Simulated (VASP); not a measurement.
CaSb2:

```
Ca Sb
1.0
     3.15856    0.00000    0.00000
     0.00000    3.69332    0.00000
     0.00000    0.00000    6.31712
Ca Sb
1 2
Direct
  0.50000 0.50000 0.00000
  0.00000 0.00000 0.75000
  0.00000 0.00000 0.25000
```

The cell was built by a generator and needn't be a form met in nature.

- Program: VASP 6.6.1
- Task: relaxation of cell and atoms
- Functional: PBE
- Potentials or basis: VASP PAW PBE potentials, release 64 (Ca_sv, Sb)
- Cutoff: 600 eV
- k mesh: 6 × 6 × 4
- Occupations: gaussian, width 0.1 eV
- Spin: no spin polarisation

At the start: pressure 19.7 GPa; volume 24.56 Å³/atom.

Question: How do energy, volume and symmetry change on relaxing?

Answer: Over 23 steps the energy falls by 601.9 meV/atom and the volume is 32.34 Å³/atom (+31.7 %); space group Pmmm (No. 47, to 0.05 Å).

The path:
```tsv
step	energy change (eV)	largest force (eV/Å)	pressure (GPa)	volume (Å³)
1	0.0000	2.5976	19.71	73.69
2	-1.3407	0.2612	-4.21	110.64
3	-1.4839	0.5167	-0.97	98.40
4	-1.4841	0.4951	-1.17	98.99
5	-1.6230	0.3043	-0.60	97.11
6	-1.6809	0.1053	0.70	95.03
7	-1.7065	0.2302	-0.01	96.83
8	-1.7338	0.4607	-1.65	102.10
9	-1.7386	0.4467	-1.05	99.89
10	-1.7402	0.4599	-1.21	100.48
11	-1.7474	0.4330	-1.29	100.73
12	-1.7560	0.3768	-1.44	101.22
13	-1.7488	0.3492	-1.71	102.14
14	-1.7578	0.3630	-1.52	101.44
15	-1.7672	0.3349	-1.35	100.85
16	-1.7888	0.2540	-0.80	99.06
17	-1.8013	0.1235	0.54	95.55
18	-1.8022	0.1504	0.25	96.27
19	-1.8032	0.1325	0.16	96.43
20	-1.8050	0.0810	-0.04	96.91
21	-1.8033	0.0250	-0.40	97.88
22	-1.8052	0.0533	-0.14	97.16
23	-1.8057	0.0310	-0.06	97.02
```

Final structure:
```
Ca Sb
1.0
     3.19594    0.00000    0.00000
     0.00000    4.67927    0.00000
     0.00000    0.00000    6.48790
Ca Sb
1 2
Direct
  0.50000 0.50000 0.00000
  0.00000 0.00000 0.73403
  0.00000 0.00000 0.26597
```

Caveat: the volume moved by over 15 % at a fixed basis, so the end points are rough.

Timing: the PBE cell relaxation behind this (3 atoms in its input) took 5.4 min of wall time on one MPI rank of Intel Xeon 6975P-C (Granite Rapids). The command was `mpirun -np 1 vasp_std > vasp.out`. The host was shared with other jobs, which can slow a run.
